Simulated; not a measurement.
Vibrational response of AlGa2

Level of theory: DFT PBE, scalar-relativistic, plane waves, PAW. Settings: 420 eV plane-wave cutoff, Γ-centred 12×12×16 mesh, Fermi-Dirac smearing of 0.15 eV. No spin polarisation. Phonons by linear response, acoustic sum rule imposed.

Equilibrium structure at this level:
```yaml
crystal:
  lattice:
    - [4.76393, 0.00000, 0.00000]
    - [-2.38196, 4.12568, 0.00000]
    - [0.00000, 0.00000, 2.78165]
  atoms:
    - { symbol: Al, position: [0.00000, 0.00000, 0.00000] }
    - { symbol: Ga, position: [0.33333, 0.66667, 0.50000] }
    - { symbol: Ga, position: [0.66667, 0.33333, 0.50000] }
```

The structure comes from a generated guess, relaxed at this level; another structure or a mixture of phases may lie lower. In a metal, frequencies depend on the k mesh and the smearing, soft modes most.

Optical modes at Γ:
```
frequency (cm⁻¹)  degeneracy
              14           1
              44           1
             132           2
             149           2
```

All 6 optical modes at Γ are real: no displacement of atoms at fixed cell lowers the energy to second order. Strains and modes at other wave vectors aren't tested by this run.

Run time: the PBE phonon run behind this needed 2.8 min on one thread of Arm Neoverse V2, with a peak memory of 1.3 GiB. Command: `dft run input.yaml --threads 1 --pin off --max-ram 2048MiB --backend cpu --events-out ev --progress --plain --runs-dir out`. The host was shared, so the time is rough. The program was a development build.
